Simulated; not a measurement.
**Te on Na(110): change of the work function**

How does Te on the top site change the work function of Na(110) as the layer fills?

Main program and level: unnamed code; plane-wave DFT, PBE, built-in PAW.

## Step 1: Starting point

The cell holds 4 atoms: 4 Na. Its edges and angles: a = 3.663 Å, b = 3.663 Å, c = 26.973 Å, α = 90.0°, β = 90.0°, γ = 70.5°. Vacuum lies along c.

Structure file:

```cif
data_structure
_symmetry_space_group_name_H-M 'P 1'
_symmetry_Int_Tables_number 1
_cell_length_a 3.6633
_cell_length_b 3.6633
_cell_length_c 26.9732
_cell_angle_alpha 90.000
_cell_angle_beta 90.000
_cell_angle_gamma 70.529
_cell_volume 341.27
loop_
_atom_site_label
_atom_site_type_symbol
_atom_site_fract_x
_atom_site_fract_y
_atom_site_fract_z
_atom_site_occupancy
Na1 Na 0.00000 0.00000 0.33366 1
Na2 Na 0.50000 0.50000 0.44455 1
Na3 Na 0.00000 0.00000 0.55545 1
Na4 Na 0.50000 0.50000 0.66634 1
```

## Step 2: The clean slab

The bare slab comes first, as the zero from which every change is counted. The two lowest layers are held at bulk places and the upper ones relax. The dipole correction removes the false field that a one-sided slab makes across the periodic vacuum, so each face gets a flat vacuum level of its own.

The input, input.yaml:

```yaml
crystal:
  lattice:
    - [2.9910616844, -2.115, 0.0]
    - [2.9910616844, 2.115, 0.0]
    - [0.0, 0.0, 26.9731850533]
  atoms:
    - { symbol: Na, position: [0.0, 0.0, 0.3336647112] }
    - { symbol: Na, position: [0.5, 0.5, 0.4445549037] }
    - { symbol: Na, position: [0.0, 0.0, 0.5554450963] }
    - { symbol: Na, position: [0.5, 0.5, 0.6663352888] }
kpoints:
  mp_grid: { grid: [9, 9, 1] }
hamiltonian:
  xc: pbe
scf:
  occupations: { method: fermi_dirac, width: 0.1 }
  convergence: { dr2_threshold: 1.0e-08 }
efield:
  axis: 3
  dipole_correction: true
  ramp_position: 0.97
  ramp_width: 0.06
relax:
  f_tol: 0.02
  max_steps: 60
  constraints: [{ sites: [0, 1] }]
output:
  write_potential: true
  write_density: true
  volumetric_format: npy
```

Run with:

```bash
dft run input.yaml --threads 4 --pin off --max-ram 12288MiB --backend cpu --events-out ev --progress --plain --runs-dir out
```

Numbers of over 12 decimals in the logs are rounded to 6 here.

The log of the run:

```text
Engine: dft, aarch64-unknown-linux-gnu
Pseudopotentials: kind: paw
Pseudopotential: Na, paw, valence charge 9, recommended cutoff 420 eV (normal), Na.paw
Functional definition: PBE
  parameter kappa = 0.804
  parameter beta = 0.066725
  exchange = pbe_x(kappa = kappa, mu = beta*pi^2/3)
  correlation = pbe_c(beta = beta)
Crystal: 4 atoms, lattice volume = 341.270 Å³
Basis set: ecut = 420 eV, 6633 PW (Γ), exchange–correlation on 50×50×384 points (8 copies of the dense FFT grid, shifted against one another)
Bands: 22, of which v1, the nominal top of the filled ones, is band 18 counted from 1 (17 counted from 0)
Symmetry: 4 space group operations
k-points: 25 of 81
Non-local potential: Na, projectors of the file, l = 0: 3, l = 1: 2, l = 2: 1
PAW form: soft (Blöchl's): semilocal exchange-correlation on the pseudo side does not see the compensation charge
PAW one-centre angular grid: Na, 110 points (default); XC on 64 Gauss nodes
Initial density: superposition of atomic densities (neutral atoms: chi_scale 0, normalization atom), corrected by the library's trained network
Initial wavefunctions: pseudopotential atomic-orbital guess
Functional: x = pbe(κ = 0.804, μ = 0.219515), c = pbe(β = 0.066725)
SCF iter   1: F=—  HF=-5945.391553 eV  |F-HF|=—  |Δ(HF+E_count)|=         —  Δρ=1.44e-3  dr2=2.26e-1  ethr=1.77e-3  p=-0.000 e·Å  D=-5.88e-14 V/Å  ΔV_dip=0.00 eV  dr2_dipole=1.47e-12  V_vac-E_F(+/−)=2.97/2.97 eV  ⟨swp⟩=7.3  Hψ=2695  notcnv=0
efield: sawtooth ramp at fractional position 0.9700 (set: `efield.ramp_position`, or a place that a band, a saddle search or an elastic batch's reference lends), width 0.0600; the density the first Hamiltonian is built on has a dipole p = -0.000 e·Å; the dipole correction subtracts the counter field D = -5.88e-14 V/Å, which shifts the + side's vacuum level by +0.00 eV against the − side's; the planar-averaged density in the ramp window peaks in size at 1.3e-5 e/Å³
preconditioner: auto → LDOS  [metal: Δε(μ)=0.109 eV  Ē_g=2.846 eV  σ=0.100 eV  W_gap=0.26  n_scr=28 (ndim 8)  ℏωp=4.0 eV  f_vac=0.509  D(μ)=2.00/eV (n_scr^D=8)  β→1.0]
SCF iter   2: F=—  HF=-5945.367714 eV  |F-HF|=—  |Δ(HF+E_count)|=   2.38e-2  Δρ=4.68e-4  dr2=9.49e-4  ethr=6.29e-4  p=0.000 e·Å  D=9.45e-7 V/Å  ΔV_dip=-0.00 eV  dr2_dipole=4.26e-9  V_vac-E_F(+/−)=2.88/2.88 eV  ⟨swp⟩=1.7  Hψ=769  notcnv=0
SCF iter   3: F=—  HF=-5945.367964 eV  |F-HF|=—  |Δ(HF+E_count)|=   2.49e-4  Δρ=2.28e-4  dr2=3.32e-4  ethr=2.64e-6  p=0.000 e·Å  D=7.22e-7 V/Å  ΔV_dip=-0.00 eV  dr2_dipole=4.99e-9  V_vac-E_F(+/−)=2.89/2.89 eV  ⟨swp⟩=2.0  Hψ=1019  notcnv=0
SCF iter   4: F=—  HF=-5945.367905 eV  |F-HF|=—  |Δ(HF+E_count)|=   5.88e-5  Δρ=5.62e-5  dr2=7.84e-5  ethr=9.22e-7  p=0.000 e·Å  D=2.21e-7 V/Å  ΔV_dip=-0.00 eV  dr2_dipole=2.71e-10  V_vac-E_F(+/−)=2.89/2.89 eV  ⟨swp⟩=2.2  Hψ=947  notcnv=0
SCF iter   5: F=—  HF=-5945.367894 eV  |F-HF|=—  |Δ(HF+E_count)|=   1.11e-5  Δρ=1.14e-5  dr2=1.79e-6  ethr=2.18e-7  p=0.000 e·Å  D=4.14e-10 V/Å  ΔV_dip=-0.00 eV  dr2_dipole=8.36e-11  V_vac-E_F(+/−)=2.89/2.89 eV  ⟨swp⟩=1.6  Hψ=572  notcnv=0
SCF iter   6: F=—  HF=-5945.367947 eV  |F-HF|=—  |Δ(HF+E_count)|=   5.35e-5  Δρ=2.53e-6  dr2=7.20e-8  ethr=4.98e-9  p=0.000 e·Å  D=1.77e-7 V/Å  ΔV_dip=-0.00 eV  dr2_dipole=9.74e-12  V_vac-E_F(+/−)=2.89/2.89 eV  ⟨swp⟩=1.9  Hψ=622  notcnv=0
SCF iter   7: F=-5945.367947 eV  HF=-5945.367947 eV  |F-HF|=2.09e-9  |Δ(HF+E_count)|=   3.52e-8  Δρ=4.59e-7  dr2=5.06e-9  ethr=2.78e-11  p=0.000 e·Å  D=1.75e-8 V/Å  ΔV_dip=-0.00 eV  dr2_dipole=4.19e-13  V_vac-E_F(+/−)=2.89/2.89 eV  ⟨swp⟩=7.6  Hψ=3155  notcnv=0
SCF 1 converged in 7 iterations: F = -5945.367947 eV  dr2 = 5.06e-9
  greatest PAW one-centre occupation: 0.999 electrons in one spin orbital (limit 2), on the Na atom at site 3 (counted from 0), in its partial waves of l = 0
relax step   1: F+E_penalty+E_count = -5945.36794749 eV  Δ(F+E_penalty+E_count) = +0.000e0 eV  max|allowed force component| = 2.825e-2 eV/Å  Δτ_max = 0.0000 Å  (7 SCF iters, accepted)
Initial density: handed on by an earlier stage of this run
Initial wavefunctions: those handed on with the density
iter 1 solved again at ethr=1.17e-6 eV; its pass at ethr=3.10e-3 eV (dr2=4.20e-4 eV) is discarded
SCF iter   1: F=—  HF=-5945.368450 eV  |F-HF|=—  |Δ(HF+E_count)|=         —  Δρ=6.86e-5  dr2=2.96e-4  ethr=1.17e-6  p=-0.000 e·Å  D=-1.36e-6 V/Å  ΔV_dip=0.00 eV  dr2_dipole=6.22e-5  V_vac-E_F(+/−)=2.89/2.89 eV  ⟨swp⟩=2.1  Hψ=1881  notcnv=0
efield: sawtooth ramp at fractional position 0.9700 (set: `efield.ramp_position`, or a place that a band, a saddle search or an elastic batch's reference lends), width 0.0600; the density the first Hamiltonian is built on has a dipole p = -0.000 e·Å; the dipole correction subtracts the counter field D = -1.36e-6 V/Å, which shifts the + side's vacuum level by +0.00 eV against the − side's; the planar-averaged density in the ramp window peaks in size at 1.3e-5 e/Å³
preconditioner: auto → LDOS  [metal: Δε(μ)=0.022 eV  Ē_g=2.816 eV  σ=0.100 eV  W_gap=0.05  n_scr=28 (ndim 8)  ℏωp=4.0 eV  f_vac=0.514  D(μ)=2.02/eV (n_scr^D=8)  β→1.0]
SCF iter   2: F=—  HF=-5945.368427 eV  |F-HF|=—  |Δ(HF+E_count)|=   2.29e-5  Δρ=1.72e-5  dr2=3.06e-6  ethr=8.22e-7  p=0.000 e·Å  D=2.03e-4 V/Å  ΔV_dip=-0.01 eV  dr2_dipole=7.76e-9  V_vac-E_F(+/−)=2.88/2.89 eV  ⟨swp⟩=1.3  Hψ=557  notcnv=0
SCF iter   3: F=—  HF=-5945.368489 eV  |F-HF|=—  |Δ(HF+E_count)|=   6.14e-5  Δρ=6.33e-6  dr2=5.28e-7  ethr=8.49e-9  p=0.000 e·Å  D=1.23e-4 V/Å  ΔV_dip=-0.00 eV  dr2_dipole=1.82e-8  V_vac-E_F(+/−)=2.88/2.88 eV  ⟨swp⟩=1.8  Hψ=611  notcnv=0
SCF iter   4: F=—  HF=-5945.368489 eV  |F-HF|=—  |Δ(HF+E_count)|=   9.88e-8  Δρ=3.97e-6  dr2=4.93e-8  ethr=1.47e-9  p=0.000 e·Å  D=1.00e-4 V/Å  ΔV_dip=-0.00 eV  dr2_dipole=6.67e-9  V_vac-E_F(+/−)=2.88/2.88 eV  ⟨swp⟩=2.0  Hψ=890  notcnv=0
SCF iter   5: F=-5945.368489 eV  HF=-5945.368489 eV  |F-HF|=7.58e-9  |Δ(HF+E_count)|=   1.11e-8  Δρ=9.76e-7  dr2=9.47e-9  ethr=2.78e-11  p=0.000 e·Å  D=8.70e-5 V/Å  ΔV_dip=-0.00 eV  dr2_dipole=1.70e-9  V_vac-E_F(+/−)=2.88/2.88 eV  ⟨swp⟩=7.5  Hψ=3225  notcnv=0
SCF 2 converged in 5 iterations: F = -5945.368489 eV  dr2 = 9.47e-9
relax step   2: F+E_penalty+E_count = -5945.36848896 eV  Δ(F+E_penalty+E_count) = -5.415e-4 eV  max|allowed force component| = 2.331e-2 eV/Å  Δτ_max = 0.0252 Å  (5 SCF iters, accepted)
SCF iter   1: F=—  HF=-5945.369434 eV  |F-HF|=—  |Δ(HF+E_count)|=         —  Δρ=2.22e-4  dr2=5.70e-3  ethr=6.14e-5  p=0.000 e·Å  D=8.48e-5 V/Å  ΔV_dip=-0.00 eV  dr2_dipole=2.93e-3  V_vac-E_F(+/−)=2.88/2.89 eV  ⟨swp⟩=3.6  Hψ=1367  notcnv=0
efield: sawtooth ramp at fractional position 0.9700 (set: `efield.ramp_position`, or a place that a band, a saddle search or an elastic batch's reference lends), width 0.0600; the density the first Hamiltonian is built on has a dipole p = 0.000 e·Å; the dipole correction subtracts the counter field D = 8.48e-5 V/Å, which shifts the + side's vacuum level by -0.00 eV against the − side's; the planar-averaged density in the ramp window peaks in size at 1.1e-5 e/Å³
preconditioner: auto → LDOS  [metal: Δε(μ)=0.065 eV  Ē_g=2.819 eV  σ=0.100 eV  W_gap=0.16  n_scr=28 (ndim 8)  ℏωp=4.0 eV  f_vac=0.515  D(μ)=2.02/eV (n_scr^D=8)  β→1.0]
SCF iter   2: F=—  HF=-5945.369426 eV  |F-HF|=—  |Δ(HF+E_count)|=   8.56e-6  Δρ=9.09e-5  dr2=1.85e-3  ethr=1.58e-5  p=0.003 e·Å  D=1.61e-3 V/Å  ΔV_dip=-0.04 eV  dr2_dipole=1.19e-3  V_vac-E_F(+/−)=2.85/2.90 eV  ⟨swp⟩=1.1  Hψ=752  notcnv=0
SCF iter   3: F=—  HF=-5945.369362 eV  |F-HF|=—  |Δ(HF+E_count)|=   6.31e-5  Δρ=3.74e-5  dr2=1.89e-4  ethr=5.13e-6  p=0.002 e·Å  D=8.29e-4 V/Å  ΔV_dip=-0.02 eV  dr2_dipole=1.09e-4  V_vac-E_F(+/−)=2.87/2.89 eV  ⟨swp⟩=1.0  Hψ=550  notcnv=0
SCF iter   4: F=—  HF=-5945.369357 eV  |F-HF|=—  |Δ(HF+E_count)|=   5.70e-6  Δρ=1.20e-5  dr2=1.76e-5  ethr=5.26e-7  p=0.001 e·Å  D=3.32e-4 V/Å  ΔV_dip=-0.01 eV  dr2_dipole=9.90e-6  V_vac-E_F(+/−)=2.87/2.88 eV  ⟨swp⟩=1.1  Hψ=553  notcnv=0
SCF iter   5: F=—  HF=-5945.369362 eV  |F-HF|=—  |Δ(HF+E_count)|=   5.62e-6  Δρ=4.57e-6  dr2=2.64e-6  ethr=4.89e-8  p=0.001 e·Å  D=3.59e-4 V/Å  ΔV_dip=-0.01 eV  dr2_dipole=1.51e-6  V_vac-E_F(+/−)=2.87/2.88 eV  ⟨swp⟩=1.0  Hψ=550  notcnv=0
SCF iter   6: F=—  HF=-5945.369416 eV  |F-HF|=—  |Δ(HF+E_count)|=   5.35e-5  Δρ=3.42e-6  dr2=4.88e-8  ethr=7.33e-9  p=0.001 e·Å  D=3.67e-4 V/Å  ΔV_dip=-0.01 eV  dr2_dipole=1.04e-8  V_vac-E_F(+/−)=2.87/2.88 eV  ⟨swp⟩=1.0  Hψ=550  notcnv=0
SCF iter   7: F=-5945.369416 eV  HF=-5945.369416 eV  |F-HF|=1.09e-8  |Δ(HF+E_count)|=   1.08e-8  Δρ=2.57e-7  dr2=6.62e-9  ethr=2.78e-11  p=0.001 e·Å  D=3.63e-4 V/Å  ΔV_dip=-0.01 eV  dr2_dipole=5.71e-9  V_vac-E_F(+/−)=2.87/2.88 eV  ⟨swp⟩=7.6  Hψ=3004  notcnv=0
SCF 3 converged in 7 iterations: F = -5945.369416 eV  dr2 = 6.62e-9
relax step   3: F+E_penalty+E_count = -5945.36941578 eV  Δ(F+E_penalty+E_count) = -9.268e-4 eV  max|allowed force component| = 4.559e-3 eV/Å  Δτ_max = 0.0722 Å  (7 SCF iters, accepted)
SCF iter   1: F=—  HF=-5945.369453 eV  |F-HF|=—  |Δ(HF+E_count)|=         —  Δρ=8.52e-5  dr2=7.05e-4  ethr=3.10e-5  p=0.001 e·Å  D=3.63e-4 V/Å  ΔV_dip=-0.01 eV  dr2_dipole=2.81e-4  V_vac-E_F(+/−)=2.87/2.88 eV  ⟨swp⟩=3.0  Hψ=1178  notcnv=0
efield: sawtooth ramp at fractional position 0.9700 (set: `efield.ramp_position`, or a place that a band, a saddle search or an elastic batch's reference lends), width 0.0600; the density the first Hamiltonian is built on has a dipole p = 0.001 e·Å; the dipole correction subtracts the counter field D = 3.63e-4 V/Å, which shifts the + side's vacuum level by -0.01 eV against the − side's; the planar-averaged density in the ramp window peaks in size at 9.0e-6 e/Å³
preconditioner: auto → LDOS  [metal: Δε(μ)=0.073 eV  Ē_g=2.820 eV  σ=0.100 eV  W_gap=0.18  n_scr=28 (ndim 8)  ℏωp=4.0 eV  f_vac=0.517  D(μ)=2.02/eV (n_scr^D=8)  β→1.0]
SCF iter   2: F=—  HF=-5945.369434 eV  |F-HF|=—  |Δ(HF+E_count)|=   1.92e-5  Δρ=2.34e-5  dr2=4.74e-5  ethr=1.96e-6  p=0.001 e·Å  D=7.19e-4 V/Å  ΔV_dip=-0.02 eV  dr2_dipole=2.88e-5  V_vac-E_F(+/−)=2.87/2.89 eV  ⟨swp⟩=1.1  Hψ=753  notcnv=0
SCF iter   3: F=—  HF=-5945.369426 eV  |F-HF|=—  |Δ(HF+E_count)|=   8.11e-6  Δρ=8.65e-6  dr2=1.59e-6  ethr=1.32e-7  p=0.001 e·Å  D=5.13e-4 V/Å  ΔV_dip=-0.01 eV  dr2_dipole=3.99e-7  V_vac-E_F(+/−)=2.87/2.88 eV  ⟨swp⟩=1.2  Hψ=554  notcnv=0
SCF iter   4: F=—  HF=-5945.369476 eV  |F-HF|=—  |Δ(HF+E_count)|=   5.06e-5  Δρ=4.94e-6  dr2=1.47e-7  ethr=4.43e-9  p=0.001 e·Å  D=4.38e-4 V/Å  ΔV_dip=-0.01 eV  dr2_dipole=1.50e-8  V_vac-E_F(+/−)=2.87/2.88 eV  ⟨swp⟩=2.0  Hψ=646  notcnv=0
SCF iter   5: F=—  HF=-5945.369476 eV  |F-HF|=—  |Δ(HF+E_count)|=   1.91e-8  Δρ=1.73e-6  dr2=2.47e-8  ethr=4.09e-10  p=0.001 e·Å  D=4.28e-4 V/Å  ΔV_dip=-0.01 eV  dr2_dipole=2.35e-9  V_vac-E_F(+/−)=2.87/2.88 eV  ⟨swp⟩=2.0  Hψ=897  notcnv=0
SCF iter   6: F=-5945.369476 eV  HF=-5945.369476 eV  |F-HF|=1.17e-9  |Δ(HF+E_count)|=  1.71e-10  Δρ=4.53e-7  dr2=1.63e-9  ethr=2.78e-11  p=0.001 e·Å  D=4.17e-4 V/Å  ΔV_dip=-0.01 eV  dr2_dipole=3.74e-10  V_vac-E_F(+/−)=2.87/2.88 eV  ⟨swp⟩=6.9  Hψ=2914  notcnv=0
SCF 4 converged in 6 iterations: F = -5945.369476 eV  dr2 = 1.63e-9
relax step   4: F+E_penalty+E_count = -5945.36947629 eV  Δ(F+E_penalty+E_count) = -6.051e-5 eV  max|allowed force component| = 1.912e-3 eV/Å  Δτ_max = 0.0281 Å  (6 SCF iters, accepted)
NSCF: frozen V_eff on 25 k-points
the band table was solved once a step of the walk had ended and its energy, with any forces and stress, was formed, with the checks that follow a solve (2921 applications of the Hamiltonian). They found nothing against the state; the energy, forces and stress were not computed again (output.eigenvalues in the input reference)
WARN: The output density's exchange-correlation potential varies sharply where the density is thin. Do not read a vacuum level from v_tot or v_xc, or from such a field of the output density. On a cell that repeats whose density bears no net charge and no dipole along the vacuum's axis use v_es (v_loc + v_h of the components); under efield.dipole_correction with no amplitude use v_es + v_field, which holds any externa [...]
SCF converged after 6 iterations
Free energy (F): -5945.369476 eV
Harris-Foulkes:  -5945.369476 eV  (|F-HF|=1.17e-9)
Internal energy: -5945.301946 eV  (E = F + TS)
E sigma→0 (E₀):  -5945.335711 eV
Entropy (-TS):   -0.067530 eV (-16.883 meV/atom)
Fermi energy:    -0.805159 eV
Dipole field:    D = 0.000397 V/Å  (p = 0.000749 e·Å, saw-weighted, corrected)
Work function:   Φ+ = 2.8726 eV   Φ− = 2.8834 eV
Levels:          The Fermi level and band energies are counted from a zero that moves with the ramp; work functions are not
--- Per-component energies (eV) ---
  E_band       = -1059.386968
  E_kinetic    = 480.220262
  E_local      = -19528.336378  (includes V_loc(G=0)·N_el)
  E_nonlocal   = 460.329436
  E_hartree    = 8942.282989
  E_xc         = -152.862578
  E_vxc        = -196.383604  (∫ρ·V_xc dr)
  E_paw        = -1052.683816  (= ΣΔE_a)
  E_vpaw       = -159.782554  (= ΣTr[D̂ρ^β])
  E_aug_tail   = -0.000123  (compensation charges beyond the density's cutoff)
  E_efield     = 0.000000  (sawtooth field / dipole correction)
  E_vefield    = 0.000624  (∫n·V_field dr)
  E_ewald      = 4905.748262
  E_smearing   = -0.067530  (= −TS)
  E_closure    = -0.000000  (closes the sum)
  Σ components = -5945.369476   (vs F -5945.369476, Δ=0.00e0)
--- Forces (eV/Å), atoms counted from 1 ---
  atom   1  Na     0.00000000     0.00000000     0.02765441
  atom   2  Na     0.00000000     0.00000000    -0.02919720
  atom   3  Na     0.00000000     0.00000000     0.00191242
  atom   4  Na     0.00000000     0.00000000    -0.00036806
  max |Σ_I F_I| component: 1.56e-6 eV/Å
--- Band table (eV; the first three rows and the last of 25) ---
  k-point 0: bands = [... 14 lower, -25.7269, -25.7211, -3.8813, -3.3124, -2.3803, -1.1626, -0.0536, 1.2776]
  k-point 1: bands = [... 14 lower, -25.7280, -25.7224, -3.7212, -3.1535, -2.2232, -1.0078, 0.0937, 1.4299]
  k-point 2: bands = [... 14 lower, -25.7288, -25.7238, -3.2438, -2.6796, -1.7546, -0.5467, 0.5359, 1.8694]
  k-point 24: bands = [... 14 lower, -25.7379, -25.7274, 0.1714, 0.6546, 0.6841, 1.2170, 1.5539, 2.0480]
--- Relaxed structure (4 steps of the walk, 4 accepted, 0 SCFs on fresh bases) ---
  F+E_penalty+E_count = -5945.36947629 eV   max|allowed force component| = 1.912e-3 eV/Å
  atoms:
    - { symbol: Na, position: [0.0, 0.0, 0.3336647112] }
    - { symbol: Na, position: [0.500000, 0.500000, 0.4445549037] }
    - { symbol: Na, position: [0.0, 0.0, 0.553632] }
    - { symbol: Na, position: [0.500000, 0.500000, 0.661683] }
```

Run time: 8.3 s. Hardware: 4 threads of Arm Neoverse V2, shared host; peak memory 0.59 GiB; 32 s of CPU time.

Relaxation path:

| step | energy less that of the first step (eV) | largest force component (eV/Å) |
| --- | --- | --- |
| 1 | 0.0000 | 0.0283 |
| 2 | -0.0005 | 0.0233 |
| 3 | -0.0015 | 0.0046 |
| 4 | -0.0015 | 0.0019 |

Forces are held to the 4 operations that the run works with; a distortion that breaks them can't arise in this run.

The atoms that moved most (Å):

| atom | dx | dy | dz | length |
| --- | --- | --- | --- | --- |
| Na4 | 0.000 | 0.000 | -0.125 | 0.125 |
| Na3 | 0.000 | 0.000 | -0.049 | 0.049 |

The relaxed structure:

```cif
data_structure
_symmetry_space_group_name_H-M 'P 1'
_symmetry_Int_Tables_number 1
_cell_length_a 3.6633
_cell_length_b 3.6633
_cell_length_c 26.9732
_cell_angle_alpha 90.000
_cell_angle_beta 90.000
_cell_angle_gamma 70.529
_cell_volume 341.27
loop_
_atom_site_label
_atom_site_type_symbol
_atom_site_fract_x
_atom_site_fract_y
_atom_site_fract_z
_atom_site_occupancy
Na1 Na 0.00000 0.00000 0.33366 1
Na2 Na 0.50000 0.50000 0.44455 1
Na3 Na 0.00000 0.00000 0.55363 1
Na4 Na 0.50000 0.50000 0.66168 1
```

Numbers from this step:

| Item | Value |
| --- | --- |
| energy at zero smearing | -5945.3357 eV |
| work function, upper face | 2.873 eV |
| dipole along the normal | 7.49e-4 e·Å |

Running mean over 2.991 Å of the planar mean; the ramp of the sawtooth is left out. The electron's electrostatic potential energy less the Fermi level by z:

| z (Å) | electron's electrostatic potential energy less the Fermi level (eV) |
| --- | --- |
| 4 | 2.88 |
| 5 | 2.85 |
| 6 | 2.70 |
| 7 | 1.95 |
| 8 | -0.446 |
| 9 | -0.959 |
| 10 | -0.884 |
| 11 | -0.854 |
| 12 | -0.872 |
| 13 | -0.934 |
| 14 | -0.920 |
| 15 | -0.883 |
| 16 | -0.999 |
| 17 | -0.985 |
| 18 | -0.957 |
| 19 | -0.173 |
| 20 | 2.15 |
| 21 | 2.73 |
| 22 | 2.85 |
| 23 | 2.87 |

The relaxation took 4 steps and lowered the energy by 0.0015 eV; the largest force on the free atoms ends at 0.0019 eV/Å.

The work function of the upper face is 2.87 eV.

(Part 1 of 5 ends here.)

[Logs are printed without paths, hosts, clocks, repeated set-up lines and the standing remarks that a program may print on its own settings, such as how far it seeks lower states.]

[Hosts, paths, dates, database ids (printed as entryN), source tags and the programs' standing remarks are cut or masked in the printed files.]

[Maps of the electrostatic potential energy from the program leave out the sawtooth potential of an applied field or a dipole correction, so their vacuum need not be flat; planar profiles and work functions include it.]
